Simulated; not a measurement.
RbGeBr$_{3}$: reading a single point

```
Ge Br Rb
1.0
     8.20004    0.00000    0.00000
     0.00000    7.12525    0.00000
    -1.67506    0.00000    5.71347
Ge Br Rb
2 6 2
Direct
  0.12050 0.25000 0.07380
  0.87950 0.75000 0.92620
  0.12560 0.25000 0.67610
  0.87440 0.75000 0.32390
  0.32330 0.00620 0.18780
  0.67670 0.50620 0.81220
  0.67670 0.99380 0.81220
  0.32330 0.49380 0.18780
  0.70570 0.25000 0.32570
  0.29430 0.75000 0.67430
```

Method: PBEsol, no spin polarisation; PAW, plane waves to 420 eV, 4×4×5 Γ-centred mesh, cold occupations (width 0.0101 eV), atoms fixed.

Give the Bader charges.

Bader charges in e: Rb +0.84, Ge +0.86, Br -0.57. In the mean Ge gives up most and Br takes most.

What is the character of the valence top and the conduction bottom?

Within 0.7 eV of the edges, the states project mainly on Br p (56 %), Ge s (22 %) and Ge p (19 %) below the gap and on Ge p (55 %) and Br p (23 %) above it.

Metal or insulator? Give the gap.

The gap is 3.08 eV, indirect (the least direct gap found is 3.24 eV).

Where is the largest force?

The largest is on Ge1 (and as large on other atoms): 1.52 eV/Å, components (-1.48, 0.00, 0.33). It makes 123° with the line to a nearest neighbour, Br5 at 2.37 Å.

Describe some of the short contacts.

Ge–Br at 2.37 Å: least valence density 0.55 e/Å³ and ELF 0.44 there. Rb–Br at 3.48 Å: least valence density 0.07 e/Å³ and ELF 0.04 there, a closed-shell (ionic or weak) contact. Rb–Ge at 4.09 Å: least valence density 0.02 e/Å³ and ELF 0.02 there, so no covalent bond. These are pseudo-fields; inside the PAW spheres they differ from the all-electron ones.

Origin: a known structure type with other elements, at an estimated volume, so it need not be a known compound. Caveats: atoms or cell far from equilibrium; the mesh misses a band edge that the path finds.

The run behind this (10 atoms in its input) needed 98 s (wall time) on one thread (processor not recorded). The program was a development build.
